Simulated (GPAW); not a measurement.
Here is a GPAW 26.7.0 calculation.

Contents of run.py:

```python
import numpy as np
from ase.io import read
from gpaw import PW
from gpaw.dft import DFT
from gpaw.hubbard import aoom

atoms = read('PrO.xyz')
atoms.set_initial_magnetic_moments([2.0, 0.0])

dft = DFT(atoms,
          mode=PW(600),
          xc='LDA',
          kpts={'size': (7, 7, 7), 'gamma': True},
          occupations={'name': 'methfessel-paxton', 'order': 0, 'width': 0.05, 'fixmagmom': True},
          setups={'Pr': ':f,4.0'},
          nbands=25,
          convergence={'density': 0.0001, 'energy': 1e-05},
          maxiter=120,
          txt='gpaw.txt')
print(f'Energy: {dft.calculate_energy():.6f} eV')
print('Forces (eV/A):')
print(dft.calculate_forces().round(4))
print('Stress (eV/A^3):', dft.calculate_stress().round(6))
print('Moments:', dft.magmoms()[1][:, 2].round(3))
dft.write_converged()
dft.write_gpw_file('gs.gpw')
for a, l in {0: 3}.items():
    setup = dft.setups[a]
    for s, D_ii in enumerate(dft.density.D_asii[a]):
        n_mm = aoom(D_ii, l, setup.l_j, setup.n_j, setup.N0_q)[0]
        print(f'atom {a} spin {s} trace {n_mm.trace():.4f} eigenvalues', *np.linalg.eigvalsh(n_mm).round(3))
        np.savetxt(f'occupation-{a}-{s}.dat', n_mm, fmt='%8.4f')
```

File PrO.xyz:

```xyz
2
Lattice="0.0000000000 2.4058282800 2.4058282800 2.4058282800 0.0000000000 2.4058282800 2.4058282800 2.4058282800 0.0000000000" Properties=species:S:1:pos:R:3 pbc="T T T"
Pr     2.4058282800      2.4058282800      2.4058282800
O      0.0000000000      0.0000000000      0.0000000000
```

Potentials or basis: the program's PAW data sets (release 1.2.1) made for this functional, pw.

The run is started by

```console
$ OMP_NUM_THREADS=1 python run.py
```

(1) Predict the pressure.

Results:

(1) 12.4 GPa.

Caveat: the cutoff is short for stress and forces, so pressures can be off by a GPa or more; one-centre terms of the f shell are cut off; the gap line of the log is wrong at fixed moment; the magnetic or orbital state may not be the lowest; spin-orbit coupling is left out, which moves the levels of the heavy elements; the total moment is fixed, so each spin has its own Fermi level.

Run time: the GPAW run behind this (2 atoms in its input) took 21 s of wall time on one thread of Intel Xeon Platinum 8488C (Sapphire Rapids). The host was shared with other jobs, which can slow a run.
